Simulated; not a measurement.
**What strain does to MgF2 (fluorite)**

MgF2 in the fluorite structure, relaxed with r2SCAN in a PAW code. Space group Fm-3m (No. 225), cubic; conventional cell a = 4.923 Å, 9.94 Å³ an atom. Mg is surrounded by 8 F at 2.13 Å; F is surrounded by 4 Mg at 2.13 Å.

The axes x, y and z are those of this cell:
```
Mg F
1.0
     0.00000    2.46134    2.46134
     2.46134    0.00000    2.46134
     2.46134    2.46134    0.00000
Mg F
1 2
Direct
  0.00000 0.00000 0.00000
  0.25000 0.25000 0.25000
  0.75000 0.75000 0.75000
```

Unstrained: The PBE gap is indirect, 6.496 eV (X to Γ), below the direct gap of 7.168 eV at Γ. r2SCAN gives an indirect gap of 7.339 eV, from X to Γ; the least direct gap is 8.028 eV at Γ. HSE06 gives an indirect gap of 8.705 eV, from X to Γ; the least direct gap is 9.412 eV at Γ. Meshes: PBE 10×10×10, r2SCAN 10×10×10, HSE06 6×6×6. Strains are changes of length per length. After each strain the atoms were relaxed again with r2SCAN within the symmetry that the strain leaves, so tilts or polar shifts that break it weren't tested; points keep the names that they have in the unstrained zone. Spin-unpolarised throughout. Whether this structure exists isn't addressed.

Changes of the least gap in eV (an overlap counts as a negative gap):

| strain | volume change (%) | space group | PBE | r2SCAN | HSE06 | energy rise, r2SCAN (meV/atom) |
| --- | --- | --- | --- | --- | --- | --- |
| epitaxial +2.62 % in the xy plane, free normal strain -0.44 % | +4.9 | I4/mmm | -0.492 | -0.497 | -0.511 | 13.0 |
| uniaxial +1.02 % along z | +1.0 | I4/mmm | -0.099 | -0.099 | -0.103 | 1.0 |
| uniaxial -3.58 % along x | -3.6 | I4/mmm | +0.022 | +0.023 | +0.047 | 12.9 |

Epitaxial +2.62 % in the xy plane, free normal strain -0.44 %. HSE06: the gap goes from 8.705 to 8.194 eV (-0.511 eV). Stress change with r2SCAN, compression positive: xx -7.57, yy -7.57, zz -0.01 GPa.

Uniaxial +1.02 % along z, other directions held. HSE06: the gap goes from 8.705 to 8.602 eV (-0.103 eV). Stress change with r2SCAN, compression positive: xx -0.28, yy -0.28, zz -2.98 GPa.

Uniaxial -3.58 % along x, other directions held. HSE06: the gap goes from 8.705 to 8.752 eV (+0.047 eV). Stress change with r2SCAN, compression positive: xx +12.03, yy +1.26, zz +1.26 GPa.

The meshes of the hybrids are coarse, so their gaps aren't converged to the digits shown.

Wall times with 3 atoms in the input: PBE single point (4 runs), 0.58 to 0.71 s each; r2SCAN single point (4 runs), 1.3 to 1.7 s each; HSE06 single point (4 runs), 9.7 to 12 s each. They ran on 4 threads of Arm Neoverse V1 or Intel Xeon 6975P-C (Granite Rapids). Launch command of the longest: `dft run input.yaml --threads 4 --pin off --max-ram 4608MiB --backend cpu --events-out ev --progress --plain --runs-dir out`. Each time covers all that its run computed. The hosts were shared, and the program was a development build.
